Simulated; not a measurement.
All numbers below come from DFT PBE, scalar-relativistic, plane waves, PAW. All cells share a 420 eV cutoff and Γ-centred k meshes spaced at most about 0.3 Å⁻¹ (about 0.25 or finer for metals, 2π included). No spin polarisation.

All energies are static (0 K, no zero-point motion).

Question: Which of these relaxed structures of As2Se is the lowest in energy?
A.

```
CELL_PARAMETERS angstrom
3.73650 0.00000 0.00000
0.00000 3.73650 0.00000
0.00000 0.00000 4.96178
ATOMIC_POSITIONS crystal
As 0.50000 0.00000 0.90338
As 0.00000 0.50000 0.09662
Se 0.00000 0.00000 0.50000
```

B.

```
CELL_PARAMETERS angstrom
3.78571 0.00000 0.00000
-1.89286 3.27852 0.00000
0.00000 0.00000 17.47344
ATOMIC_POSITIONS crystal
As 0.00000 0.00000 0.64217
As 0.66667 0.33333 0.56685
As 0.00000 0.00000 0.35783
As 0.33333 0.66667 0.43315
As 0.66667 0.33333 0.89890
As 0.33333 0.66667 0.10110
Se 0.33333 0.66667 0.81468
Se 0.66667 0.33333 0.18532
Se 0.00000 0.00000 0.00000
```

C.

```
CELL_PARAMETERS angstrom
-3.53694 3.53694 2.64469
3.53694 -3.53694 2.64469
3.53694 3.53694 -2.64469
ATOMIC_POSITIONS crystal
As 0.87500 0.12500 0.75000
As 0.37500 0.12500 0.25000
As 0.87500 0.62500 0.75000
As 0.87500 0.12500 0.25000
Se 0.50000 0.50000 0.00000
Se 0.25000 0.75000 0.50000
```

Answer: B. The next of these, C, lies 134 meV/atom higher. Forms: B P-3m1; C I4_1/amd; A P-4m2. Counting Se atoms around As (those within 1.25 times the shortest such distance or 1.15 times the sum of covalent radii; the shortest distance is added where it exceeds 1.18 times the sum of covalent radii; a slash parts the counts of unlike sites): B has As 3 from 3.7 Å/3 from 4.9 Å/6; C has As 2; A has As 2. B holds As–As nets (shortest 2.55 Å) (bonds between like non-metal atoms; other contacts aren't counted). Origin: A and B, invented; C, reached from a Materials Project cell.

No dispersion correction is applied, so the spacing and binding between layers, chains or molecules are poorly described (P-3m1), and this can change margins and order among such cells. Cells relaxed within their symmetry can be saddle points. Some candidate types were left out of the draw beforehand, so a known form may be missing.
